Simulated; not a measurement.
Computed with an electronic-structure code, DFT PBE, scalar-relativistic, plane waves, PAW. All cells share a 420 eV cutoff and Γ-centred k meshes spaced at most about 0.3 Å⁻¹ (about 0.25 or finer for metals, 2π included). No spin polarisation.

Temperature and zero-point effects are left out.

Two relaxed structures of Ba₄N:

A.

Space group Pm-3m (No. 221). a = 5.914 Å, b = 5.914 Å, c = 5.914 Å, α = 90.00°, β = 90.00°, γ = 90.00°
```
atom  site  symmetry       x       y       z
  Ba    3c    4/mm.m  0.0000  0.5000  0.5000
  Ba    1a      m-3m  0.0000  0.0000  0.0000
   N    1b      m-3m  0.5000  0.5000  0.5000
```

B.

Space group P-43m (No. 215). a = 6.673 Å, b = 6.673 Å, c = 6.673 Å, α = 90.00°, β = 90.00°, γ = 90.00°
| atom | site | symmetry | x | y | z |
| --- | --- | --- | --- | --- | --- |
| Ba | 4e | .3m | 0.2150 | 0.2150 | 0.2150 |
| N | 1a | -43m | 0.0000 | 0.0000 | 0.0000 |

Question: Which is lower in energy, and by how much?

Answer: B is lower, by 222 meV/atom. A has space group Pm-3m (No. 221), 41.4 Å³/atom and no gap on its mesh; B has space group P-43m (No. 215), 59.4 Å³/atom and no gap. Counting Ba atoms around N (those within 1.25 times the shortest such distance or 1.15 times the sum of covalent radii), A has N 6 and B has N 4. The lower one is the more open, so pressure narrows the difference. Both come from invented guesses. Checks on B: no imaginary mode at Γ (other wave vectors untested).

A magnetic state wasn't ruled out in cells without spin, among them Pm-3m, P-43m. Cells relaxed within their symmetry can be saddle points.
